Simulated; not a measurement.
TiPd: rattling a relaxed structure

It was reached by relaxing an invented guess, and it needn't be the stable form of this composition.

These are results of DFT PBE, scalar-relativistic, plane waves, PAW, not measurements. Settings: cutoff 420 eV, Γ-centred mesh 24×24×12 on the computed 2-atom cell, Gaussian smearing of 0.10 eV; no spin polarisation.

The cell below (2 atoms, space group P-6m2 (No. 187)) is relaxed within its symmetry.

```
Ti Pd
1.0
     2.90088    0.00000    0.00000
    -1.45044    2.51224    0.00000
     0.00000    0.00000    4.36386
Ti Pd
1 1
Direct
  0.33333 0.66667 0.50000
  0.00000 0.00000 0.00000
```

For the test a repeat of it with 4 atoms (edges 2.90, 4.36, 5.02 Å) was strained at random (σ = 1.5 % a component), the atoms were moved at random (σ = 0.10 Å), and all was relaxed again on a coarse 8×6×4 mesh (in the run’s order of axes) with 0.20 eV smearing, with no symmetry imposed.

Question: Does it come back?

Answer: It returns, within 1 meV/atom of the unmoved cell on that mesh and with the same symmetry when read at 0.1 Å (P1 at 0.01 Å, so small strains and shifts remain). So it is stable against the distortions that fit this cell and that this random move excites. Modes that don't fit the cell aren't tested.

Wall times, where recorded: PBE single point (4 atoms), 16 s; PBE cell relaxation (2 runs, 2 to 4 atoms), 3.3 to 4.3 min each. They ran on one thread of Arm Neoverse N1. Launch command: `dft run input.yaml --threads 1 --pin off --max-ram 2560MiB --backend cpu --events-out ev --progress --plain --runs-dir out`. This isn't a like-for-like benchmark. The hosts were shared with other jobs. The program was a development build.
